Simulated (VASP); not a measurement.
# Ni₃Si: energy at fixed spin moment

Ni₃Si, R-3m (no. 166), 4 atoms in the cell. PBE, fixed spin moment; PAW potentials Ni, Si (PBE set).

Volume against the source cell: 1.

## Input

INCAR.step1:
```
ALGO     = Normal         # electronic algorithm
EDIFF    = 1E-7           # SCF threshold, eV
ENCUT    = 450            # plane-wave cutoff, eV
GGA      = PE             # functional
ISIF     = 2              # what is computed and relaxed
ISMEAR   = 1              # smearing method
ISPIN    = 2              # spin polarisation
LASPH    = True           # aspherical terms in the spheres
LCHARG   = False          # write CHGCAR
LMAXMIX  = 4              # l up to which the mixer works
LORBIT   = 11             # projections on sites
LREAL    = False          # projectors in reciprocal space
LWAVE    = False          # write WAVECAR
MAGMOM   = 0 0 0 0        # initial moments
NELM     = 200            # most SCF steps
NUPDOWN  = 0.0            # fixed moment
PREC     = Accurate       # precision mode
SIGMA    = 0.1            # smearing width, eV
```

INCAR.step2, as INCAR.step1 but for:
```
- MAGMOM = 0 0 0 0
- NUPDOWN = 0.0
+ MAGMOM = 0.1625 0.1625 0.1625 0
+ NUPDOWN = 0.49
```

INCAR.step3 to INCAR.step9 change the same tags again: MAGMOM = 0.325 0.325 0.325 0, 0.4875 0.4875 0.4875 0, 0.65 0.65 0.65 0, 0.8125 0.8125 0.8125 0, 0.975 0.975 0.975 0, 1.1375 1.1375 1.1375 0, 1.3 1.3 1.3 0; NUPDOWN = 0.98, 1.46, 1.95, 2.44, 2.92, 3.41, 3.9.

INCAR.step10, as INCAR.step9 but for:
```
- NUPDOWN = 3.9
```

KPOINTS:
```
k-points
0
Gamma
  18 18 18
```

POSCAR:
```
SiNi3
1.0
    1.2928041287      0.7464008117      7.6619893310
   -1.2928041287      0.7464008117      7.6619893310
    0.0000000000     -1.4928016234      7.6619893310
Ni Si
3 1
Direct
    0.2547330000      0.2547330000      0.2547330000
    0.5000000000      0.5000000000      0.5000000000
    0.7452670000      0.7452670000      0.7452670000
    0.0000000000      0.0000000000      0.0000000000
```

Commands (each step's output is kept before the next begins):
```
cat potpaw_PBE.64/Ni/POTCAR potpaw_PBE.64/Si/POTCAR > POTCAR
cp INCAR.step1 INCAR
mpirun -np 4 vasp_std > vasp.out
rm WAVECAR CHG
cp INCAR.step2 INCAR
mpirun -np 4 vasp_std > vasp.out
rm WAVECAR CHG
cp INCAR.step3 INCAR
mpirun -np 4 vasp_std > vasp.out
rm WAVECAR CHG
cp INCAR.step4 INCAR
mpirun -np 4 vasp_std > vasp.out
rm WAVECAR CHG
cp INCAR.step5 INCAR
mpirun -np 4 vasp_std > vasp.out
rm WAVECAR CHG
cp INCAR.step6 INCAR
mpirun -np 4 vasp_std > vasp.out
rm WAVECAR CHG
cp INCAR.step7 INCAR
mpirun -np 4 vasp_std > vasp.out
rm WAVECAR CHG
cp INCAR.step8 INCAR
mpirun -np 4 vasp_std > vasp.out
rm WAVECAR CHG
cp INCAR.step9 INCAR
mpirun -np 4 vasp_std > vasp.out
rm WAVECAR CHG
cp INCAR.step10 INCAR
mpirun -np 4 vasp_std > vasp.out
```

## Result

- Moment left free (muB per cell): 0.25

Energy at fixed total moment:

| Moment (muB per cell) | Energy (meV/atom) | Pressure (GPa) |
|---|---|---|
| 0.00 | 0.0 | 1.5 |
| 0.49 | 0.1 | 1.8 |
| 0.98 | 3.8 | 2.2 |
| 1.46 | 17.0 | 2.9 |
| 1.95 | 49.2 | 4.0 |
| 2.44 | 99.8 | 5.7 |
| 2.92 | 170.3 | 7.2 |
| 3.41 | 265.1 | 9.2 |
| 3.90 | 390.8 | 11.3 |

Limits: Only the total moment is fixed, so points can lie on different arrangements of the site moments; meshes differ slightly between volumes.

VASP 6.6.1 took 15354 s on 4 cores (AMD EPYC 9R45 (Zen 5)), a shared host.
